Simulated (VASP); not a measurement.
# NaF in VASP: notebook, part 2 of 3

VASP 6.6.1. The steps go on from the part before.

## Step 3: Work function, HSE06

File POSCAR:

```
NaF                                     
1.0
    3.3190602400      0.0000000000      0.0000000000
    0.0000000000      3.3190602400      0.0000000000
    0.0000000000      0.0000000000     25.7346500000
  Na              F             
     6     6
Direct
     0.0000000000000000    0.0000000000000000    0.2724512925130756
     0.5000000000000000    0.5000000000000000    0.3630496917382812
     0.0000000000000000    0.0000000000000000    0.4543919067132710
     0.5000000000000000    0.5000000000000000    0.5456080932867291
     0.0000000000000000    0.0000000000000000    0.6369503082617187
     0.5000000000000000    0.5000000000000000    0.7275487074869245
     0.5000000000000000    0.5000000000000000    0.2714830209545543
     0.0000000000000000    0.0000000000000000    0.3632055289252945
     0.5000000000000000    0.5000000000000000    0.4544023327492872
     0.0000000000000000    0.0000000000000000    0.5455976672507128
     0.5000000000000000    0.5000000000000000    0.6367944710747055
     0.0000000000000000    0.0000000000000000    0.7285169790454457
```

File INCAR.step1:

```
SYSTEM = NaF
PREC = Accurate ; ENCUT = 520
EDIFF = 1E-5 ; ISMEAR = 0
SIGMA = 0.03 ; LREAL = .False.
LASPH = .True. ; NELM = 100
ALGO = Normal ; ISIF = 2
LWAVE = .True. ; LDIPOL = .True.
IDIPOL = 3 ; DIPOL = 0.5 0.5 0.500
GGA = PE ; KPAR = 8
```

File INCAR.step2:

```
SYSTEM = NaF
PREC = Accurate ; ENCUT = 520
EDIFF = 1E-6 ; ISMEAR = 0
SIGMA = 0.03 ; LREAL = .False.
LASPH = .True. ; NELM = 100
ALGO = Normal ; ISIF = 2
LWAVE = .False. ; LCHARG = .True.
LDIPOL = .True. ; IDIPOL = 3
DIPOL = 0.5 0.5 0.500 ; GGA = PE
LHFCALC = .True. ; HFSCREEN = 0.2
PRECFOCK = Fast ; LVHAR = .True.
LVACPOTAV = .True. ; ISTART = 1
KPAR = 8
```

File KPOINTS:

```
Automatic mesh
0
Gamma
  6 6 1
  0 0 0
```

Potentials or basis: VASP PAW PBE potentials, release 64 (Na_pv, F).

On the command line:

```bash
$ cat potpaw_PBE.64/Na_pv/POTCAR potpaw_PBE.64/F/POTCAR > POTCAR
$ cp INCAR.step1 INCAR
$ mpirun -np 8 vasp_std > vasp.out
$ cp INCAR.step2 INCAR
$ mpirun -np 8 vasp_std > vasp.out
```

OUTCAR:

```text
SYSTEM = NaF
   PREC = Accurate
   ENCUT = 520
   EDIFF = 1E-6
   ISMEAR = 0
   LREAL = .False.
   LASPH = .True.
   NELM = 100
   ISIF = 2
   GGA = PE
   LHFCALC = .True.
   HFSCREEN = 0.2
   PRECFOCK = Fast
   ISTART = 1

 ion  position               nearest neighbor table
   1  0.000  0.000  0.272-   8 2.34   7 2.35   7 2.35   7 2.35   7 2.35
   2  0.500  0.500  0.363-   8 2.35   8 2.35   8 2.35   8 2.35
   3  0.000  0.000  0.454-   8 2.35   9 2.35   9 2.35   9 2.35   9 2.35  10 2.35
   4  0.500  0.500  0.546-  11 2.35  10 2.35  10 2.35  10 2.35  10 2.35   9 2.35
   5  0.000  0.000  0.637-  11 2.35  11 2.35  11 2.35  11 2.35
   6  0.500  0.500  0.728-  11 2.34  12 2.35  12 2.35  12 2.35  12 2.35
   7  0.500  0.500  0.271-   1 2.35   1 2.35   1 2.35   1 2.35
   8  0.000  0.000  0.363-   1 2.34   3 2.35   2 2.35   2 2.35   2 2.35   2 2.35
   9  0.500  0.500  0.454-   3 2.35   3 2.35   3 2.35   3 2.35   4 2.35
  10  0.000  0.000  0.546-   4 2.35   4 2.35   4 2.35   4 2.35   3 2.35
  11  0.500  0.500  0.637-   6 2.34   4 2.35   5 2.35   5 2.35   5 2.35   5 2.35
  12  0.000  0.000  0.729-   6 2.35   6 2.35   6 2.35   6 2.35

  LATTYP: Found a simple tetragonal cell.
 ALAT       =     3.3190602400
 C/A-ratio  =     7.7535953370

  Lattice vectors:

 A1 = (   3.3190602400,   0.0000000000,   0.0000000000)
 A2 = (   0.0000000000,   3.3190602400,   0.0000000000)
 A3 = (   0.0000000000,   0.0000000000,  25.7346500000)

Analysis of symmetry for initial positions (statically):
=====================================================================
 Subroutine PRICEL returns:
 Original cell was already a primitive cell.

 Routine SETGRP: Setting up the symmetry group for a
 simple tetragonal supercell.

 Subroutine GETGRP returns: Found 16 space group operations
 (whereof  8 operations were pure point group operations)
 out of a pool of 16 trial point group operations.

The static configuration has the point symmetry C_4v.
 The point group associated with its full space group is D_4h.

[... 160 lines left out ...]
  volume of cell :      283.50
 maximum number of plane-waves:      7704
 NGX is ok and might be reduce to    28
  NGX = 14; NGY = 14; NGZ =108

 number of electron      84.0000067 magnetization

 dipolmoment           0.000000      0.000000     -0.000000 electrons x Angstroem

 Free energy of the ion-electron system (eV)
  ---------------------------------------------------
  ext. energy  EPLUGINS =         0.00000000
  ---------------------------------------------------
  free energy    TOTEN  =       -61.54336144 eV

  energy without entropy =      -61.54336144  energy(sigma->0) =      -61.54336144

 E-fermi :  -5.6810     XC(G=0):  -4.5182

 val. band max:       -5.8884973761   @ k =   0.0000   0.0000   0.0000
 cond. band min:       1.5467347269   @ k =   0.0000   0.0000   0.0000
 fundamental gap:      7.4352321030
 Fermi energy:        -5.6810053763

 k-point     1 :       0.0000    0.0000    0.0000
  band No.  band energies     occupation
      1     -27.0185      2.00000
      2     -27.0137      2.00000
      3     -26.8734      2.00000
      4     -26.8662      2.00000
      5     -26.7678      2.00000
      6     -26.7678      2.00000
[... 519 lines left out ...]
     49       8.7671      0.00000
     50       9.1826      0.00000

------------------------ aborting loop because EDIFF is reached ----------------------------------------

  FORCE on cell =-STRESS in cart. coord.  units (eV):
  Direction    XX          YY          ZZ          XY          YZ          ZX
  --------------------------------------------------------------------------------------
  -------------------------------------------------------------------------------------
  Total       -2.6683150     -2.6683150     -1.3157596      0.0000000      0.0000000      0.0000000
  in kB      -15.0799239    -15.0799239     -7.4359868      0.0000000      0.0000000      0.0000000
  external PRESSURE =     -12.5319449 kB  Pullay stress =       0.0000000 kB

 VOLUME and BASIS-vectors are now :
 -----------------------------------------------------------------------------
  energy-cutoff  :      520.00
  volume of cell :      283.50
      direct lattice vectors                 reciprocal lattice vectors
     3.319060240  0.000000000  0.000000000     0.301290103  0.000000000  0.000000000
     0.000000000  3.319060240  0.000000000     0.000000000  0.301290103  0.000000000
     0.000000000  0.000000000 25.734650000     0.000000000  0.000000000  0.038858115

 POSITION                                       TOTAL-FORCE (eV/Angst)
 -----------------------------------------------------------------------------------
      0.00000      0.00000      7.01144        -0.000000      0.000000      0.040637
      1.65953      1.65953      9.34296        -0.000000      0.000000     -0.013183
      0.00000      0.00000     11.69362         0.000000      0.000000      0.000502
      1.65953      1.65953     14.04103        -0.000000     -0.000000     -0.000502
      0.00000      0.00000     16.39169        -0.000000      0.000000      0.013183
      1.65953      1.65953     18.72321         0.000000      0.000000     -0.040637
      1.65953      1.65953      6.98652         0.000000      0.000000      0.067768
      0.00000      0.00000      9.34697        -0.000000      0.000000     -0.001401
      1.65953      1.65953     11.69388        -0.000000      0.000000     -0.004394
      0.00000      0.00000     14.04077         0.000000      0.000000      0.004394
      1.65953      1.65953     16.38768         0.000000      0.000000      0.001401
      0.00000      0.00000     18.74813        -0.000000      0.000000     -0.067768
 -----------------------------------------------------------------------------------
    total drift:                                0.000000     -0.000000     -0.000008

  FREE ENERGIE OF THE ION-ELECTRON SYSTEM (eV)
  ---------------------------------------------------
  free  energy   TOTEN  =       -61.5433614442 eV

  energy  without entropy=      -61.5433614442  energy(sigma->0) =      -61.54336144

 vacuum level on the upper side and lower side of the slab         2.456         2.456
```

OUTCAR.step1:

```text
SYSTEM = NaF
   PREC = Accurate
   ENCUT = 520
   EDIFF = 1E-5
   ISMEAR = 0
   LREAL = .False.
   LASPH = .True.
[... 783 lines left out ...]
      1.65953      1.65953     16.38768        -0.000000      0.000000      0.005580
      0.00000      0.00000     18.74813        -0.000000     -0.000000      0.004018
 -----------------------------------------------------------------------------------
    total drift:                                0.000000      0.000000      0.000000

  FREE ENERGIE OF THE ION-ELECTRON SYSTEM (eV)
  ---------------------------------------------------
  free  energy   TOTEN  =       -51.0426459390 eV

  energy  without entropy=      -51.0426459390  energy(sigma->0) =      -51.04264594

 vacuum level on the upper side and lower side of the slab         2.345         2.345
```

Wall time 21 min (8 MPI ranks of Intel Xeon 6975P-C (Granite Rapids), shared host); peak memory 0.66 GiB.

Results:

* Free energy: -61.5434 eV
* Largest force: 0.068 eV/Å
* Band gap on the k mesh: 7.44 eV, direct
* Ionisation potential of the upper face: 8.34 eV

Forces on the atoms (eV/Å):
```
Na   0.000  0.000  0.041
Na   0.000  0.000 -0.013
Na   0.000  0.000  0.001
Na   0.000  0.000 -0.001
Na   0.000  0.000  0.013
Na   0.000  0.000 -0.041
F    0.000  0.000  0.068
F    0.000  0.000 -0.001
F    0.000  0.000 -0.004
F    0.000  0.000  0.004
F    0.000  0.000  0.001
F    0.000  0.000 -0.068
```

Levels at points of the mesh, in eV from the valence-band top:
```csv
k point,band 40,band 41,band 42,band 43,band 44,band 45
"(0.00, 0.00, 0.00)",0.00,0.00,0.00,7.44,7.56,8.25
"(0.50, 0.00, 0.00)",-0.20,-0.07,-0.07,10.80,10.80,11.08
"(0.50, 0.50, 0.00)",-0.50,-0.15,-0.15,13.68,13.68,14.14
```

Caveat: the PAW data sets were made with another functional, which shifts forces and pressure a little.

## Step 4: Work function, PBE

File INCAR:

```
SYSTEM = NaF
PREC = Accurate ; ENCUT = 520
EDIFF = 1E-6 ; ISMEAR = 0
SIGMA = 0.03 ; LREAL = .False.
LASPH = .True. ; NELM = 100
ALGO = Normal ; ISIF = 2
LWAVE = .False. ; LCHARG = .True.
LDIPOL = .True. ; IDIPOL = 3
DIPOL = 0.5 0.5 0.500 ; GGA = PE
LVHAR = .True. ; LVACPOTAV = .True.
KPAR = 8
```

File KPOINTS:

```
Automatic mesh
0
Gamma
  12 12 1
  0 0 0
```

POSCAR is that of step 3.

Potentials or basis: VASP PAW PBE potentials, release 64 (Na_pv, F).

On the command line:

```bash
$ cat potpaw_PBE.64/Na_pv/POTCAR potpaw_PBE.64/F/POTCAR > POTCAR
$ mpirun -np 8 vasp_std > vasp.out
```

OUTCAR:

```text
SYSTEM = NaF
   PREC = Accurate
   ENCUT = 520
   EDIFF = 1E-6
   ISMEAR = 0
   LREAL = .False.
   LASPH = .True.
   NELM = 100
   ISIF = 2
   GGA = PE

 ion  position               nearest neighbor table
   1  0.000  0.000  0.272-   8 2.34   7 2.35   7 2.35   7 2.35   7 2.35
   2  0.500  0.500  0.363-   8 2.35   8 2.35   8 2.35   8 2.35
   3  0.000  0.000  0.454-   8 2.35   9 2.35   9 2.35   9 2.35   9 2.35  10 2.35
   4  0.500  0.500  0.546-  11 2.35  10 2.35  10 2.35  10 2.35  10 2.35   9 2.35
   5  0.000  0.000  0.637-  11 2.35  11 2.35  11 2.35  11 2.35
   6  0.500  0.500  0.728-  11 2.34  12 2.35  12 2.35  12 2.35  12 2.35
   7  0.500  0.500  0.271-   1 2.35   1 2.35   1 2.35   1 2.35
   8  0.000  0.000  0.363-   1 2.34   3 2.35   2 2.35   2 2.35   2 2.35   2 2.35
   9  0.500  0.500  0.454-   3 2.35   3 2.35   3 2.35   3 2.35   4 2.35
  10  0.000  0.000  0.546-   4 2.35   4 2.35   4 2.35   4 2.35   3 2.35
  11  0.500  0.500  0.637-   6 2.34   4 2.35   5 2.35   5 2.35   5 2.35   5 2.35
  12  0.000  0.000  0.729-   6 2.35   6 2.35   6 2.35   6 2.35

  LATTYP: Found a simple tetragonal cell.
 ALAT       =     3.3190602400
 C/A-ratio  =     7.7535953370

  Lattice vectors:

 A1 = (   3.3190602400,   0.0000000000,   0.0000000000)
 A2 = (   0.0000000000,   3.3190602400,   0.0000000000)
 A3 = (   0.0000000000,   0.0000000000,  25.7346500000)

Analysis of symmetry for initial positions (statically):
=====================================================================
 Subroutine PRICEL returns:
 Original cell was already a primitive cell.

 Routine SETGRP: Setting up the symmetry group for a
 simple tetragonal supercell.

 Subroutine GETGRP returns: Found 16 space group operations
 (whereof  8 operations were pure point group operations)
 out of a pool of 16 trial point group operations.

The static configuration has the point symmetry C_4v.
 The point group associated with its full space group is D_4h.

Analysis of symmetry for dynamics (positions and initial velocities):
=====================================================================
 Subroutine PRICEL returns:
 Original cell was already a primitive cell.

 Routine SETGRP: Setting up the symmetry group for a
 simple tetragonal supercell.

 Subroutine GETGRP returns: Found 16 space group operations
 (whereof  8 operations were pure point group operations)
 out of a pool of 16 trial point group operations.

The dynamic configuration has the point symmetry C_4v.
 The point group associated with its full space group is D_4h.

 Subroutine INISYM returns: Found 16 space group operations
 (whereof  8 operations are pure point group operations),
 and found     1 'primitive' translations

----------------------------------------------------------------------------------------

                                     Primitive cell

  volume of cell :     283.4970

  direct lattice vectors                    reciprocal lattice vectors
     3.319060240  0.000000000  0.000000000     0.301290103  0.000000000  0.000000000
     0.000000000  3.319060240  0.000000000     0.000000000  0.301290103  0.000000000
     0.000000000  0.000000000 25.734650000     0.000000000  0.000000000  0.038858115

  length of vectors
     3.319060240  3.319060240 25.734650000     0.301290103  0.301290103  0.038858115

  position of ions in fractional coordinates (direct lattice)
     0.000000000  0.000000000  0.272451293
     0.500000000  0.500000000  0.363049692
[... 91 lines left out ...]
   ISPIN  =      1    spin polarized calculation?
   LNONCOLLINEAR =      F non collinear calculations
   LSORBIT =      F    spin-orbit coupling
   LASPH  =      T    aspherical Exc in radial PAW
   ENCUT  =  520.0 eV  38.22 Ry    6.18 a.u.   6.17  6.17 47.85*2*pi/ulx,y,z
   NELM   =    100;   NELMIN=  2; NELMDL= -5     # of ELM steps
   EDIFF  = 0.1E-05   stopping-criterion for ELM
   LREAL  =      F    real-space projection
   EDIFFG = 0.1E-04   stopping-criterion for IOM
   NSW    =      0    number of steps for IOM
   IBRION =     -1    ionic relax: 0-MD 1-quasi-New 2-CG
   NFREE  =      0    steps in history (QN), initial steepest desc. (CG)
   ISIF   =      2    stress and relaxation
   ISYM   =      2    0-nonsym 1-usesym 2-fastsym
   POTIM  = 0.5000    time-step for ionic-motion
   TEBEG  =    0.0;   TEEND  =   0.0 temperature during run
   PSTRESS=    0.0 pullay stress
   NELECT =      84.0000    total number of electrons
   NUPDOWN=      -1.0000    fix difference up-down
   EMIN   =  10.00;   EMAX   =-10.00  energy-range for DOS
   EFERMI =   0.00;   METHOD = LEGACY
   ISMEAR =     0;   SIGMA  =   0.03  broadening in eV -4-tet -1-fermi 0-gaus
   EFERMI_NEDOS =   21; number of points for ismear=-14 and -15
   IALGO  =     38    algorithm
   IMIX   =      4    mixing-type and parameters
     AMIX     =   0.40;   BMIX     =  1.00
     AMIX_MAG =   1.60;   BMIX_MAG =  1.00
  volume/ion in A,a.u.               =      23.62       159.43
  Fermi-wavevector in a.u.,A,eV,Ry     =   1.091403  2.062452 16.206718  1.191160
  Thomas-Fermi vector in A             =   2.227647
   LORBIT       =      0    0 simple, 1 ext, 2 COOP (PROOUT), +10 PAW based schemes
   GGA     = PE    functional components
   LHFCALC =     F    Hartree Fock is set to
   AEXX    =    0.0000 exact exchange contribution
   IVDW    =     0    specifies the selected vdW correction
   LEPSILON=     F    determine dielectric tensor
   LRPA    =     F    only Hartree local field effects (RPA)
 non-spin polarized calculation
 Gauss-broadening in eV      SIGMA  =   0.03
  energy-cutoff  :      520.00
  volume of cell :      283.50
 maximum number of plane-waves:      7704
 NGX is ok and might be reduce to    28
   NGX = 13   NGY = 13   NGZ = 95

 dipolmoment           0.000000      0.000000      0.000000 electrons x Angstroem

 number of electron      84.0000067 magnetization

 dipolmoment           0.000000      0.000000     -0.000000 electrons x Angstroem

 Free energy of the ion-electron system (eV)
  ---------------------------------------------------
  ext. energy  EPLUGINS =         0.00000000
  ---------------------------------------------------
  free energy    TOTEN  =       -51.04260744 eV

  energy without entropy =      -51.04260744  energy(sigma->0) =      -51.04260744

 E-fermi :  -4.0663     XC(G=0):  -5.3088

 val. band max:       -4.2747291071   @ k =   0.0000   0.0000   0.0000
 cond. band min:       1.3906534304   @ k =   0.0000   0.0000   0.0000
 fundamental gap:      5.6653825375
 Fermi energy:        -4.0663138682

 k-point     1 :       0.0000    0.0000    0.0000
  band No.  band energies     occupation
      1     -23.9082      2.00000
      2     -23.9081      2.00000
      3     -23.7367      2.00000
      4     -23.7242      2.00000
      5     -23.6940      2.00000
      6     -23.6940      2.00000
[... 1261 lines left out ...]
     49       7.4547      0.00000
     50       7.6085      0.00000

 [... further k-points ...]

------------------------ aborting loop because EDIFF is reached ----------------------------------------

  FORCE on cell =-STRESS in cart. coord.  units (eV):
  Direction    XX          YY          ZZ          XY          YZ          ZX
  --------------------------------------------------------------------------------------
  -------------------------------------------------------------------------------------
  Total       -1.0855257     -1.0855257     -0.0641281      0.0000000      0.0000000     -0.0000000
  in kB       -6.1348247     -6.1348247     -0.3624188      0.0000000      0.0000000     -0.0000000
  external PRESSURE =      -4.2106894 kB  Pullay stress =       0.0000000 kB

 VOLUME and BASIS-vectors are now :
 -----------------------------------------------------------------------------
  energy-cutoff  :      520.00
  volume of cell :      283.50
      direct lattice vectors                 reciprocal lattice vectors
     3.319060240  0.000000000  0.000000000     0.301290103  0.000000000  0.000000000
     0.000000000  3.319060240  0.000000000     0.000000000  0.301290103  0.000000000
     0.000000000  0.000000000 25.734650000     0.000000000  0.000000000  0.038858115

 POSITION                                       TOTAL-FORCE (eV/Angst)
 -----------------------------------------------------------------------------------
      0.00000      0.00000      7.01144        -0.000000      0.000000     -0.005603
      1.65953      1.65953      9.34296        -0.000000     -0.000000     -0.003913
      0.00000      0.00000     11.69362        -0.000000     -0.000000      0.002420
      1.65953      1.65953     14.04103        -0.000000      0.000000     -0.002420
      0.00000      0.00000     16.39169        -0.000000      0.000000      0.003913
      1.65953      1.65953     18.72321         0.000000      0.000000      0.005603
      1.65953      1.65953      6.98652        -0.000000     -0.000000     -0.004043
      0.00000      0.00000      9.34697        -0.000000      0.000000     -0.005461
      1.65953      1.65953     11.69388        -0.000000      0.000000     -0.005811
      0.00000      0.00000     14.04077        -0.000000     -0.000000      0.005811
      1.65953      1.65953     16.38768        -0.000000     -0.000000      0.005461
      0.00000      0.00000     18.74813        -0.000000      0.000000      0.004043
 -----------------------------------------------------------------------------------
    total drift:                                0.000000      0.000000      0.000000

  FREE ENERGIE OF THE ION-ELECTRON SYSTEM (eV)
  ---------------------------------------------------
  free  energy   TOTEN  =       -51.0426074430 eV

  energy  without entropy=      -51.0426074430  energy(sigma->0) =      -51.04260744

 vacuum level on the upper side and lower side of the slab         2.520         2.520
```

Run time: 91 s. Hardware: 8 MPI ranks of Intel Xeon 6975P-C (Granite Rapids), shared host; peak memory 0.58 GiB.

Results:

```
Free energy                            : -51.0426 eV
Largest force                          : 0.006 eV/Å
Band gap on the k mesh                 : 5.67 eV, direct
Ionisation potential of the upper face : 6.79 eV
```

Forces on the atoms (eV/Å):
```
Na   0.000  0.000 -0.006
Na   0.000  0.000 -0.004
Na   0.000  0.000  0.002
Na   0.000  0.000 -0.002
Na   0.000  0.000  0.004
Na   0.000  0.000  0.006
F    0.000  0.000 -0.004
F    0.000  0.000 -0.005
F    0.000  0.000 -0.006
F    0.000  0.000  0.006
F    0.000  0.000  0.005
F    0.000  0.000  0.004
```

(Continued in part 3 of 3.)
